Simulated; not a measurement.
# Competing defect configurations in rocksalt PbTe, charge +1

Calculated with an electronic-structure code (density functional theory, PAW, plane waves); no spin–orbit coupling unless a column names it. Supercell Te32Pb32Li, charge +1, a = 12.880 Å, b = 12.880 Å, c = 12.880 Å, α = 90.00°, β = 90.00°, γ = 90.00°, the single k point (¼, ¼, ¼) without its symmetry partners. All starts hold the same atoms, so total energies compare directly. Each was relaxed with PBEsol in a fixed cell; other functionals are single points on PBEsol atoms.

Starts (places in fractions of the cell):
- start 1: an added Li started as a split pair with a Pb atom at (0.500, 0.500, 0.500)
- start 2: Li started at a second open point at (0.375, 0.375, 0.500)
- start 3: Li started on a Pb site and Pb started in the widest void, 2.79 Å apart on the ideal sites at (0.500, 0.500, 0.500; 0.375, 0.375, 0.375)
- start 4: an added Li started as a split pair with a Te atom at (0.250, 0.500, 0.500)
- start 5: Li started midway between two neighbours at (0.375, 0.500, 0.500)
- start 6: Li started in the widest void at (0.375, 0.375, 0.375)
- start 7: Li started on a Te site and Te started in the widest void, 2.79 Å apart on the ideal sites at (0.250, 0.500, 0.500; 0.125, 0.375, 0.375)

**Question.** Which start is likely to end lowest, and by about how much?

**Answer.** All starts ended in one structure, by their energies and neighbours.

```tsv
start	PBEsol energy above the lowest (eV)	r²SCAN energy above the lowest (eV)	moment (μB; PBEsol, r²SCAN)	nearest atoms at the end (Å)
start 1	0.00	0.00	0 (no spin)	Te 2.74, Te 2.75, Te 2.75, Te 2.76
start 2	0.00	0.00	0 (no spin)	Te 2.74, Te 2.74, Te 2.75, Te 2.76
start 3	0.00	0.00	0 (no spin)	Te 2.75, Te 2.75, Te 2.75, Te 2.76
start 4	0.00	0.00	0 (no spin)	Te 2.74, Te 2.74, Te 2.75, Te 2.76
start 5	0.00	0.00	0 (no spin)	Te 2.74, Te 2.75, Te 2.75, Te 2.76
start 6	0.00	0.00	0 (no spin)	Te 2.74, Te 2.75, Te 2.75, Te 2.77
start 7	0.00	0.00	0 (no spin)	Te 2.74, Te 2.74, Te 2.74, Te 2.77
```

In start 1, start 2, start 3, start 4, start 5, start 7 an atom moved over 1.2 Å, so the end is another structure than the start's name says.

Nearest atoms count from the first placed atom, else from the first vacant site. Each end is a point of small forces, not tested as a minimum, and a lower structure may exist that no start reached.

Cost: 14 timed runs behind this (inputs of 65 atoms) needed 5.7 to 25 s of wall time each (median 7.4 s), on one NVIDIA GB200 GPU, with 8 threads of Arm Neoverse V2. Among them: r2SCAN single point (7 runs), 6.5 to 7.7 s each; PBEsol relaxation (5 runs), 5.7 to 20 s each. Launch command: `dft run in.yaml --threads 8 --pin off --max-ram 118750MiB --runs-dir r --events-out ev --progress --plain --backend cuda --devices 0, --max-vram 170GiB`. This isn't a like-for-like benchmark. The hosts were shared, and the program was a development build.
